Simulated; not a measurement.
Free-standing sheet of SnH2C (a trial structure of the chair type), cell area 11.148 Å²:

```yaml
crystal:
  lattice:
    - [3.58792, 0.00000, 0.00000]
    - [-1.79396, 3.10723, 0.00000]
    - [0.00000, 0.00000, 32.00000]
  periodic: [true, true, false]
  atoms:
    - { symbol: C, position: [0.33333, 0.66667, 0.51047] }
    - { symbol: Sn, position: [0.66667, 0.33333, 0.48953] }
    - { symbol: H, position: [0.33333, 0.66667, 0.54488] }
    - { symbol: H, position: [0.66667, 0.33333, 0.43543] }
```

Computed with an electronic-structure code, DFT PBE+D3(BJ), scalar-relativistic, plane waves, PAW. Cutoff 420 eV; k points 9×9×1 on the computed 4-atom cell (Γ-centred); Gaussian smearing, width 0.02 eV; no spin polarisation. The sheet is isolated along c (Coulomb cut-off).

In an external field along +c, atoms held, its energy changes by -21.661 meV a cell at +0.2 V/Å and by 12.737 meV at −0.2 V/Å.

Q: What dipole and polarisability along c does the sheet have?

A: ΔE = −pF − αF²/2. The odd part gives p = −[ΔE(+F) − ΔE(−F)]/(2F) = 0.0860 e·Å a cell (0.413 D; the two faces differ). The even part gives α = −[ΔE(+F) + ΔE(−F)]/F² = 0.2231 e·Å²/V.

Q: What thickness does that polarisability stand for?

A: α/(ε0·A) = 0.2231 × 180.95/11.148 = 3.62 Å. For a slab of thickness t and dielectric constant ε this equals t(1 − 1/ε), so it is the thickness over which the sheet would screen the field wholly.

Q: Predict the energy change at +0.35 V/Å.

A: −p·0.35 − α·0.35²/2 = -43.76 meV; the calculation gives -43.77 meV, so the response is still linear.

Wall-clock times with 4 atoms in the input: PBE+D3(BJ) single point (3 runs), 16 s each; PBE+D3(BJ) cell relaxation, 18 s. They ran on one thread (processor not recorded). Each time covers all that its run computed. The program was a development build.
